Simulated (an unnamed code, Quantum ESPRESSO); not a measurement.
# H-CC-Cl chair, 1 layer: capacitance across a vacuum gap, part 4 of 5

Aim: potential against charge for H-CC-Cl chair, 1 layer facing a metal electrode, and the capacitance that follows.

Quantum ESPRESSO 7.5; plane-wave DFT, PBE, GBRV ultrasoft pseudopotentials; geometry by the unnamed code with PAW datasets.

So far. Step 8 (Ground state: charge 0.0327 e): The electrode's potential over the Fermi level goes from 3.666 to 5.989 eV, the far face's from 3.529 to 3.598 eV. Step 8 (Ground state: charge 0.0327 e): Gauss's law asks for a slope of 180.95 q/A = 0.897 eV/Å in the gap; the run gives 0.898.

### Step 10. Ground state: between two electrodes with a field of 0.002 Ry/bohr

bc2 puts electrodes at both ends of the cell; esm_efield times the cell length sets the bias between them, and the slab stays neutral.

bc2.in

```
&control
  prefix = 'bc2'
  outdir = './out'
  pseudo_dir = './pseudo'
  calculation = 'scf'
  tprnfor = .true.
/
&system
  ibrav = 0
  nat = 4
  ntyp = 3
  ecutwfc = 40
  ecutrho = 200
  occupations = 'smearing'
  smearing = 'fd'
  degauss = 0.004
  assume_isolated = 'esm'
  esm_bc = 'bc2'
  esm_efield = 0.002
/
&electrons
  conv_thr = 1e-07
  mixing_beta = 0.4
  electron_maxstep = 120
  mixing_mode = 'local-TF'
/
ATOMIC_SPECIES
  Cl  35.4500  cl_pbe_v1.4.uspp.F.UPF
  C   12.0110  c_pbe_v1.2.uspp.F.UPF
  H   1.0080  h_pbe_v1.4.uspp.F.UPF
CELL_PARAMETERS angstrom
  2.75985642780954 -0.00000000000000 -0.00000000000000
  -1.37992821390477 2.39010577728084 0.00000000000000
  -0.00000000000000 0.00000000000000 19.35666666670000
ATOMIC_POSITIONS crystal
  Cl  0.666666666667 0.333333333333 -0.086236903542
  C   0.666666666667 0.333333333333 0.004859903208
  C   0.333333333333 0.666666666667 0.029133967993
  H   0.333333333333 0.666666666667 0.086236903542
K_POINTS automatic
  36 36 1 0 0 0
```

Launch:

```sh
OMP_NUM_THREADS=1 mpirun -n 4 pw.x -nk 4 -in bc2.in > bc2.out
```

The log of the run:

```text
[banner, memory and clock lines left out]
Program PWSCF v.7.5 starts
[citation notice left out]

[...]
Message from routine setup:
[...]
bravais-lattice index     =            0
     lattice parameter (alat)  =       5.2154  a.u.
     unit-cell volume          =     861.6498 (a.u.)^3
     number of atoms/cell      =            4
     number of atomic types    =            3
     number of electrons       =        16.00
     number of Kohn-Sham states=           12
     kinetic-energy cutoff     =      40.0000  Ry
     charge density cutoff     =     200.0000  Ry
     scf convergence threshold =      1.0E-07
     mixing beta               =       0.4000
     number of iterations used =            8  local-TF  mixing
     Exchange-correlation=  SLA  PW   PBX  PBC
                           (   1   4   3   4   0   0   0)

     Effective Screening Medium Method
     Boundary Conditions: Metal-Slab-Metal
     total charge in unit cell        =   0.0000
     field strength                   =   0.0020 Ry/a.u.
     grid points for fit at edges     =        4

[...]
PseudoPot. # 1 for Cl read from file:
     ./pseudo/cl_pbe_v1.4.uspp.F.UPF
     Pseudo is Ultrasoft + core correction, Zval =  7.0
     Generated by new atomic code, or converted to UPF format
     Using radial grid of  909 points,  6 beta functions with:
                l(1) =   0
                l(2) =   0
                l(3) =   1
                l(4) =   1
                l(5) =   2
                l(6) =   2
     Q(r) pseudized with  8 coefficients,  rinner =    1.300   1.300   1.300
                                                       1.300   1.300

     PseudoPot. # 2 for C  read from file:
     ./pseudo/c_pbe_v1.2.uspp.F.UPF
     Pseudo is Ultrasoft + core correction, Zval =  4.0
     Generated by new atomic code, or converted to UPF format
     Using radial grid of  721 points,  4 beta functions with:
                l(1) =   0
                l(2) =   0
                l(3) =   1
                l(4) =   1
     Q(r) pseudized with  8 coefficients,  rinner =    1.100   1.100   1.100

     PseudoPot. # 3 for H  read from file:
     ./pseudo/h_pbe_v1.4.uspp.F.UPF
     Pseudo is Ultrasoft, Zval =  1.0
     Generated by new atomic code, or converted to UPF format
     Using radial grid of  615 points,  2 beta functions with:
                l(1) =   0
                l(2) =   0
     Q(r) pseudized with  8 coefficients,  rinner =    0.700

     atomic species   valence    mass     pseudopotential
     Cl                7.00    35.45000     Cl( 1.00)
     C                 4.00    12.01100     C ( 1.00)
     H                 1.00     1.00800     H ( 1.00)

      6 Sym. Ops. (no inversion) found

[...]
number of k points=   127  Fermi-Dirac smearing, width (Ry)=  0.0040

     Number of k-points >= 100: set verbosity='high' to print them.

     Dense  grid:    41139 G-vectors     FFT dimensions: (  24,  24, 180)

     Smooth grid:    29523 G-vectors     FFT dimensions: (  24,  24, 150)

     Initial potential from superposition of free atoms

     starting charge      15.9999, renormalised to      16.0000

     negative rho (up, down):  1.401E-02 0.000E+00
     Starting wfcs are   13 randomized atomic wfcs

     Self-consistent Calculation

     iteration #  1     ecut=    40.00 Ry     beta= 0.40
     Davidson diagonalization with overlap
     ethr =  1.00E-02,  avg # of iterations =  5.4

     Threshold (ethr) on eigenvalues was too large:
     Diagonalizing with lowered threshold

     Davidson diagonalization with overlap
     ethr =  7.64E-04,  avg # of iterations =  6.7

     negative rho (up, down):  1.420E-02 0.000E+00

     total energy              =     -57.31783215 Ry
     estimated scf accuracy    <       0.17221449 Ry

     iteration #  2     ecut=    40.00 Ry     beta= 0.40
[...]
negative rho (up, down):  1.506E-02 0.000E+00

[...]
total energy              =     -57.28150763 Ry
     estimated scf accuracy    <       0.09762266 Ry

     iteration #  3     ecut=    40.00 Ry     beta= 0.40
[...]
negative rho (up, down):  1.422E-02 0.000E+00

[...]
total energy              =     -57.29389489 Ry
     estimated scf accuracy    <       0.01684345 Ry

     iteration #  4     ecut=    40.00 Ry     beta= 0.40
[...]
c_bands:  2 eigenvalues not converged
     c_bands:  3 eigenvalues not converged
     c_bands:  3 eigenvalues not converged
     c_bands:  1 eigenvalues not converged
     c_bands:  1 eigenvalues not converged
     c_bands:  1 eigenvalues not converged
     c_bands:  1 eigenvalues not converged
     c_bands:  3 eigenvalues not converged
     c_bands:  1 eigenvalues not converged
     c_bands:  1 eigenvalues not converged
     c_bands:  2 eigenvalues not converged
     c_bands:  1 eigenvalues not converged
     c_bands:  3 eigenvalues not converged
     c_bands:  2 eigenvalues not converged
     c_bands:  2 eigenvalues not converged
     c_bands:  2 eigenvalues not converged
     c_bands:  1 eigenvalues not converged
     c_bands:  1 eigenvalues not converged
     c_bands:  2 eigenvalues not converged
[...]
negative rho (up, down):  1.433E-02 0.000E+00

[...]
total energy              =     -57.31270981 Ry
     estimated scf accuracy    <       0.01426134 Ry

     iteration #  5     ecut=    40.00 Ry     beta= 0.40
[...]
c_bands:  1 eigenvalues not converged
     c_bands:  2 eigenvalues not converged
     c_bands:  1 eigenvalues not converged
[...]
negative rho (up, down):  1.340E-02 0.000E+00

[...]
total energy              =     -57.30714024 Ry
     estimated scf accuracy    <       0.01586723 Ry

     iteration #  6     ecut=    40.00 Ry     beta= 0.40
[...]
c_bands:  3 eigenvalues not converged
     c_bands:  1 eigenvalues not converged
     c_bands:  1 eigenvalues not converged
     c_bands:  1 eigenvalues not converged
[...]
negative rho (up, down):  1.346E-02 0.000E+00

[...]
total energy              =     -57.30861983 Ry
     estimated scf accuracy    <       0.00456611 Ry

[...]
iteration # 20     ecut=    40.00 Ry     beta= 0.40
[...]
negative rho (up, down):  1.369E-02 0.000E+00

[...]
total energy              =     -57.30917214 Ry
     estimated scf accuracy    <       0.00000097 Ry

     iteration # 21     ecut=    40.00 Ry     beta= 0.40
[...]
negative rho (up, down):  1.369E-02 0.000E+00

[...]
total energy              =     -57.30916637 Ry
     estimated scf accuracy    <       0.00000016 Ry

     iteration # 22     ecut=    40.00 Ry     beta= 0.40
[...]
c_bands:  1 eigenvalues not converged
[...]
negative rho (up, down):  1.369E-02 0.000E+00

[...]
total energy              =     -57.30916686 Ry
     estimated scf accuracy    <       0.00000013 Ry

     iteration # 23     ecut=    40.00 Ry     beta= 0.40
[...]
negative rho (up, down):  1.369E-02 0.000E+00

[...]
End of self-consistent calculation

     Number of k-points >= 100: set verbosity='high' to print the bands.

     the Fermi energy is    -1.6940 ev

!    total energy              =     -57.30917016 Ry
     estimated scf accuracy    <       0.00000007 Ry
     smearing contrib. (-TS)   =      -0.00000378 Ry
     internal energy E=F+TS    =     -57.30916637 Ry

     The total energy is F=E-TS. E is the sum of the following terms:
     one-electron contribution =   -2127.88731657 Ry
     hartree contribution      =    1066.31076010 Ry
     xc contribution           =     -17.33115299 Ry
     ewald contribution        =    1021.59854309 Ry

     convergence has been achieved in  23 iterations

     negative rho (up, down):  1.369E-02 0.000E+00

     Forces acting on atoms (cartesian axes, Ry/au):

     atom    1 type  1   force =     0.00000000    0.00000000   -0.00035804
     atom    2 type  2   force =     0.00000000    0.00000000    0.00057306
     atom    3 type  2   force =     0.00000000    0.00000000   -0.00520718
     atom    4 type  3   force =     0.00000000    0.00000000    0.00505729

     Total force =     0.007290     Total SCF correction =     0.000666

[...]
```

Hardware: 4 MPI ranks of Arm Neoverse V2, shared host.

Numbers from this step:

```
Fermi energy                                                   : -1.694 eV
slope of the potential below                                   : 0.07066 eV/Å
vacuum line at the lower end of the cell, over the Fermi level : 2.690 eV
slope of the potential above                                   : 0.07071 eV/Å
vacuum line at the upper end of the cell, over the Fermi level : 1.694 eV
```

Electrostatic potential energy of an electron; zero at the Fermi level, which the smearing puts inside the gap. Table of potential energy, planar mean by z:

| z (Å) | potential energy, planar mean (eV) |
| --- | --- |
| -9.5 | 2.70 |
| -9.0 | 2.74 |
| -8.5 | 2.77 |
| -8.0 | 2.81 |
| -7.5 | 2.84 |
| -7.0 | 2.88 |
| -6.5 | 2.91 |
| -6.0 | 2.95 |
| -5.5 | 2.98 |
| -5.0 | 3.02 |
| -4.5 | 3.05 |
| -4.0 | 3.08 |
| -3.5 | 3.05 |
| -3.0 | 2.67 |
| -2.5 | 9.2e-4 |
| -2.0 | -13.9 |
| -1.5 | -19.9 |
| -1.0 | -4.07 |
| -0.5 | -3.54 |
| 0.0 | -15.6 |
| 0.5 | -18.4 |
| 1.0 | -6.43 |
| 1.5 | -1.97 |
| 2.0 | -0.629 |
| 2.5 | 0.832 |
| 3.0 | 1.14 |
| 3.5 | 1.24 |
| 4.0 | 1.29 |
| 4.5 | 1.33 |
| 5.0 | 1.36 |
| 5.5 | 1.40 |
| 6.0 | 1.43 |
| 6.5 | 1.47 |
| 7.0 | 1.50 |
| 7.5 | 1.54 |
| 8.0 | 1.58 |
| 8.5 | 1.61 |
| 9.0 | 1.65 |
| 9.5 | 1.68 |

The set field of 0.051 V/Å over 19.4 Å is a bias of 1.00 V; the two ends of the cell differ by 1.00 eV. The slope in the vacuum is 0.071 eV/Å in size, against the set field, because the sheet's own dipole step outweighs the bias.

### Step 11. Self-consistent run, with degauss = 0.03

How much does a setting matter? One run is repeated with a change.

q3.w0.in

```
&control
  prefix = 'q3.w0'
  outdir = './out'
  pseudo_dir = './pseudo'
  calculation = 'scf'
  tprnfor = .true.
/
&system
  ibrav = 0
  nat = 4
  ntyp = 3
  ecutwfc = 40
  ecutrho = 200
  occupations = 'smearing'
  smearing = 'fd'
  degauss = 0.03
  assume_isolated = 'esm'
  esm_bc = 'bc3'
  tot_charge = 0.0082
/
&electrons
  conv_thr = 1e-08
  mixing_beta = 0.4
  electron_maxstep = 120
  mixing_mode = 'local-TF'
/
ATOMIC_SPECIES
  Cl  35.4500  cl_pbe_v1.4.uspp.F.UPF
  C   12.0110  c_pbe_v1.2.uspp.F.UPF
  H   1.0080  h_pbe_v1.4.uspp.F.UPF
CELL_PARAMETERS angstrom
  2.75985642780954 -0.00000000000000 -0.00000000000000
  -1.37992821390477 2.39010577728084 0.00000000000000
  -0.00000000000000 0.00000000000000 19.35666666670000
ATOMIC_POSITIONS crystal
  Cl  0.666666666667 0.333333333333 0.068748458951
  C   0.666666666667 0.333333333333 0.159845265701
  C   0.333333333333 0.666666666667 0.184119330487
  H   0.333333333333 0.666666666667 0.241222266036
K_POINTS automatic
  36 36 1 0 0 0
```

Launch:

```sh
OMP_NUM_THREADS=1 mpirun -n 4 pw.x -nk 4 -in q3.w0.in > q3.w0.out
```

The log of the run:

```text
[banner, memory and clock lines left out]
Program PWSCF v.7.5 starts
[citation notice left out]

[...]
Message from routine setup:
[...]
bravais-lattice index     =            0
     lattice parameter (alat)  =       5.2154  a.u.
     unit-cell volume          =     861.6498 (a.u.)^3
     number of atoms/cell      =            4
     number of atomic types    =            3
     number of electrons       =        15.99
     number of Kohn-Sham states=           12
     kinetic-energy cutoff     =      40.0000  Ry
     charge density cutoff     =     200.0000  Ry
     scf convergence threshold =      1.0E-08
     mixing beta               =       0.4000
     number of iterations used =            8  local-TF  mixing
     Exchange-correlation=  SLA  PW   PBX  PBC
                           (   1   4   3   4   0   0   0)

     Effective Screening Medium Method
     Boundary Conditions: Vacuum-Slab-Metal
     total charge in unit cell        =   0.0082
     grid points for fit at edges     =        4

[...]
PseudoPot. # 1 for Cl read from file:
     ./pseudo/cl_pbe_v1.4.uspp.F.UPF
     Pseudo is Ultrasoft + core correction, Zval =  7.0
     Generated by new atomic code, or converted to UPF format
     Using radial grid of  909 points,  6 beta functions with:
                l(1) =   0
                l(2) =   0
                l(3) =   1
                l(4) =   1
                l(5) =   2
                l(6) =   2
     Q(r) pseudized with  8 coefficients,  rinner =    1.300   1.300   1.300
                                                       1.300   1.300

     PseudoPot. # 2 for C  read from file:
     ./pseudo/c_pbe_v1.2.uspp.F.UPF
     Pseudo is Ultrasoft + core correction, Zval =  4.0
     Generated by new atomic code, or converted to UPF format
     Using radial grid of  721 points,  4 beta functions with:
                l(1) =   0
                l(2) =   0
                l(3) =   1
                l(4) =   1
     Q(r) pseudized with  8 coefficients,  rinner =    1.100   1.100   1.100

     PseudoPot. # 3 for H  read from file:
     ./pseudo/h_pbe_v1.4.uspp.F.UPF
     Pseudo is Ultrasoft, Zval =  1.0
     Generated by new atomic code, or converted to UPF format
     Using radial grid of  615 points,  2 beta functions with:
                l(1) =   0
                l(2) =   0
     Q(r) pseudized with  8 coefficients,  rinner =    0.700

     atomic species   valence    mass     pseudopotential
     Cl                7.00    35.45000     Cl( 1.00)
     C                 4.00    12.01100     C ( 1.00)
     H                 1.00     1.00800     H ( 1.00)

      6 Sym. Ops. (no inversion) found

[...]
number of k points=   127  Fermi-Dirac smearing, width (Ry)=  0.0300

     Number of k-points >= 100: set verbosity='high' to print them.

     Dense  grid:    41139 G-vectors     FFT dimensions: (  24,  24, 180)

     Smooth grid:    29523 G-vectors     FFT dimensions: (  24,  24, 150)

     Initial potential from superposition of free atoms

     starting charge      15.9999, renormalised to      15.9918

     negative rho (up, down):  1.452E-02 0.000E+00
     Starting wfcs are   13 randomized atomic wfcs

     Self-consistent Calculation

     iteration #  1     ecut=    40.00 Ry     beta= 0.40
     Davidson diagonalization with overlap
     ethr =  1.00E-02,  avg # of iterations =  4.8

     Threshold (ethr) on eigenvalues was too large:
     Diagonalizing with lowered threshold

     Davidson diagonalization with overlap
     ethr =  7.78E-04,  avg # of iterations =  7.0

     negative rho (up, down):  1.471E-02 0.000E+00

     total energy              =     -57.32028517 Ry
     estimated scf accuracy    <       0.17365053 Ry

     iteration #  2     ecut=    40.00 Ry     beta= 0.40
[...]
negative rho (up, down):  1.571E-02 0.000E+00

[...]
total energy              =     -57.28345211 Ry
     estimated scf accuracy    <       0.10036106 Ry

     iteration #  3     ecut=    40.00 Ry     beta= 0.40
[...]
negative rho (up, down):  1.463E-02 0.000E+00

[...]
total energy              =     -57.29686991 Ry
     estimated scf accuracy    <       0.01859002 Ry

     iteration #  4     ecut=    40.00 Ry     beta= 0.40
[...]
c_bands:  3 eigenvalues not converged
     c_bands:  2 eigenvalues not converged
     c_bands:  2 eigenvalues not converged
     c_bands:  1 eigenvalues not converged
     c_bands:  3 eigenvalues not converged
     c_bands:  3 eigenvalues not converged
     c_bands:  2 eigenvalues not converged
     c_bands:  1 eigenvalues not converged
     c_bands:  2 eigenvalues not converged
     c_bands:  4 eigenvalues not converged
     c_bands:  3 eigenvalues not converged
     c_bands:  2 eigenvalues not converged
     c_bands:  3 eigenvalues not converged
     c_bands:  1 eigenvalues not converged
     c_bands:  1 eigenvalues not converged
[...]
negative rho (up, down):  1.474E-02 0.000E+00

[...]
total energy              =     -57.31597144 Ry
     estimated scf accuracy    <       0.01418507 Ry

     iteration #  5     ecut=    40.00 Ry     beta= 0.40
[...]
c_bands:  2 eigenvalues not converged
     c_bands:  2 eigenvalues not converged
[...]
negative rho (up, down):  1.386E-02 0.000E+00

[...]
total energy              =     -57.31252815 Ry
     estimated scf accuracy    <       0.01566762 Ry

     iteration #  6     ecut=    40.00 Ry     beta= 0.40
[...]
c_bands:  3 eigenvalues not converged
     c_bands:  2 eigenvalues not converged
     c_bands:  2 eigenvalues not converged
     c_bands:  1 eigenvalues not converged
     c_bands:  1 eigenvalues not converged
     c_bands:  3 eigenvalues not converged
     c_bands:  2 eigenvalues not converged
     c_bands:  1 eigenvalues not converged
[...]
negative rho (up, down):  1.438E-02 0.000E+00

[...]
total energy              =     -57.31343230 Ry
     estimated scf accuracy    <       0.00422210 Ry

[...]
iteration # 22     ecut=    40.00 Ry     beta= 0.40
[...]
c_bands:  1 eigenvalues not converged
[...]
negative rho (up, down):  1.406E-02 0.000E+00

[...]
total energy              =     -57.31196478 Ry
     estimated scf accuracy    <       0.00000026 Ry

     iteration # 23     ecut=    40.00 Ry     beta= 0.40
[...]
c_bands:  1 eigenvalues not converged
[...]
negative rho (up, down):  1.406E-02 0.000E+00

[...]
total energy              =     -57.31196076 Ry
     estimated scf accuracy    <       0.00000001 Ry

     iteration # 24     ecut=    40.00 Ry     beta= 0.40
[...]
c_bands:  3 eigenvalues not converged
     c_bands:  4 eigenvalues not converged
     c_bands:  2 eigenvalues not converged
     c_bands:  4 eigenvalues not converged
     c_bands:  1 eigenvalues not converged
     c_bands:  1 eigenvalues not converged
     c_bands:  1 eigenvalues not converged
     c_bands:  1 eigenvalues not converged
     c_bands:  1 eigenvalues not converged
     c_bands:  3 eigenvalues not converged
     c_bands:  1 eigenvalues not converged
     c_bands:  1 eigenvalues not converged
     c_bands:  2 eigenvalues not converged
[...]
negative rho (up, down):  1.406E-02 0.000E+00

[...]
total energy              =     -57.31196766 Ry
     estimated scf accuracy    <       0.00000002 Ry

     iteration # 25     ecut=    40.00 Ry     beta= 0.40
[...]
c_bands:  1 eigenvalues not converged
[...]
negative rho (up, down):  1.406E-02 0.000E+00

[...]
End of self-consistent calculation

     Number of k-points >= 100: set verbosity='high' to print the bands.

     the Fermi energy is    -2.8591 ev

!    total energy              =     -57.31196937 Ry
     estimated scf accuracy    <          2.5E-09 Ry
     smearing contrib. (-TS)   =      -0.00990885 Ry
     internal energy E=F+TS    =     -57.30206052 Ry

     The total energy is F=E-TS. E is the sum of the following terms:
     one-electron contribution =   -3320.72685618 Ry
     hartree contribution      =    1661.94884020 Ry
     xc contribution           =     -17.31377762 Ry
     ewald contribution        =    1618.78973308 Ry

     convergence has been achieved in  25 iterations

     negative rho (up, down):  1.406E-02 0.000E+00

     Forces acting on atoms (cartesian axes, Ry/au):

     atom    1 type  1   force =     0.00000000    0.00000000   -0.01052296
     atom    2 type  2   force =     0.00000000    0.00000000    0.01085934
     atom    3 type  2   force =     0.00000000    0.00000000   -0.00622833
     atom    4 type  3   force =     0.00000000    0.00000000    0.00571062

     Total force =     0.017322     Total SCF correction =     0.000115

[...]
```

The changed values were drawn from a wide range, not chosen for quality; the comparison shows what they did here together.

Beside the run it was changed from:

| quantity | this run | unchanged run | difference |
| --- | --- | --- | --- |
| vacuum line at the upper end of the cell, over the Fermi level (eV) | 2.861 | 2.514 | 0.35 |
| vacuum line at the lower end of the cell, over the Fermi level (eV) | 3.170 | 3.476 | -0.31 |
| SCF iterations | 25 | 15 |  |

This run starts from superposed atoms, the unchanged one from a saved density, so their iteration counts don't compare.

Levels move by up to 347 meV, so the change matters at the level of the results.

(Part 4 of 5 ends here.)

[Logs are printed without paths, hosts, clocks, repeated set-up lines and the standing remarks that a program may print on its own settings, such as how far it seeks lower states.]

[Hosts, paths, dates, database ids (printed as entryN), source tags and the programs' standing remarks are cut or masked in the printed files.]

[Maps of the electrostatic potential energy from the unnamed code leave out the sawtooth potential of an applied field or a dipole correction, so their vacuum need not be flat; planar profiles and work functions include it.]
